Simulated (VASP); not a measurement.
# PbS: electric field gradients

PbS, Cmcm (no. 63), 4 atoms in the cell. LDA, electric field gradients; PAW potentials Pb_d, S (LDA set).

## Input

INCAR:
```
SYSTEM = PbS
  GGA = CA
  PREC = Accurate
  ENCUT = 650
  EDIFF = 1E-8
  LREAL = .FALSE.
  LASPH = .TRUE.
  ALGO = Normal
  NELM = 120
  LWAVE = .FALSE.
  LCHARG = .FALSE.
  ISMEAR = 0
  SIGMA = 0.02
  LEFG = .TRUE.
  QUAD_EFG = 0 -67.8
  KPAR = 4
```

KPOINTS:
```
Automatic mesh
0
Gamma
  8 8 7
  0 0 0
```

POSCAR:
```
PbS
1.0
    2.0799526950     -5.9912968650      0.0000000000
    2.0799526950      5.9912968650      0.0000000000
    0.0000000000      0.0000000000      4.2793209400
Pb S
2 2
Direct
    0.1305633500      0.8694366500      0.2500000000
    0.8694366500      0.1305633500      0.7500000000
    0.3547970900      0.6452029100      0.2500000000
    0.6452029100      0.3547970900      0.7500000000
```

Commands:
```
cat potpaw_LDA.64/Pb_d/POTCAR potpaw_LDA.64/S/POTCAR > POTCAR
mpirun -np 4 vasp_std > vasp.out
```

## Result

Field gradients:

| Atoms | Vzz (V/Å²) | Cq (MHz) | Asymmetry |
|---|---|---|---|
| Pb1, Pb2 | -226.49 | – | 0.11 |
| S1, S2 | -4.30 | 0.70 | 0.53 |

Isotopes: S-33.

Limits: Spin-orbit coupling is left out, which can matter next to heavy atoms.

VASP 6.6.1 took 67 s on 4 cores (Intel Xeon Platinum 8559C (Emerald Rapids)), a shared host.
